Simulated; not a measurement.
Two structures of MoS2 were relaxed with r2SCAN in a PAW code, without spin polarisation or spin-orbit coupling; one or both may be hypothetical. The rutile (P4_2/mnm) cell is metallic, which makes its energy uncertain on these meshes, by up to tens of meV an atom. The anatase (I4_1/amd) cell is metallic, which makes its energy uncertain on these meshes, by up to tens of meV an atom.

- rutile (P4_2/mnm): it is tetragonal, P4_2/mnm (No. 136); conventional cell a = 5.843 Å, c = 3.241 Å, 18.44 Å³ an atom. Around Mo lie 6 S at 2.37–2.39 Å; around S lie 3 Mo at 2.37–2.39 Å.
- anatase (I4_1/amd): the symmetry is I4_1/amd (No. 141, tetragonal); conventional cell a = 4.767 Å, c = 9.297 Å, 17.61 Å³ an atom. Mo has 6 S at 2.39–2.44 Å; S has 3 Mo at 2.39–2.44 Å.

The second lies 167 meV an atom above the first.

Which of the two does pressure favour?
The denser one, anatase (I4_1/amd): its volume is smaller by 18.44 − 17.61 = 0.83 Å³ an atom (4.5 %), so its enthalpy H = E + PV rises more slowly.

Estimate the pressure at which their enthalpies meet, taking both as rigid.
P ≈ ΔE/ΔV = 167 meV/0.83 Å³ = 201.2 meV/Å³, and 1 meV/Å³ is 0.16022 GPa: P ≈ 32.2 GPa. It is an estimate: the open phase usually compresses more, which shrinks ΔV and raises the pressure, and barriers, vibrations and other phases are left out.

What does the energy difference amount to in temperature?
ΔE/k_B = 167/0.08617 = 1938 K, or 6.5 times k_B T at 300 K (a scale, not a transition temperature); as a molar quantity, 16.1 kJ per mole of atoms.

Cost: 8 timed runs behind this (inputs of 6 atoms) needed 4.6 to 60 s of wall time each (median 16 s), on 2 threads of AMD EPYC 7R13 (Zen 3), where recorded. Among them: r2SCAN single point (2 runs), 6.9 to 10 s each; r2SCAN relaxation (2 runs), 24 to 60 s each. The times give a sense of scale, and aren't a controlled comparison. Some hosts were shared with other jobs. The program was a development build.
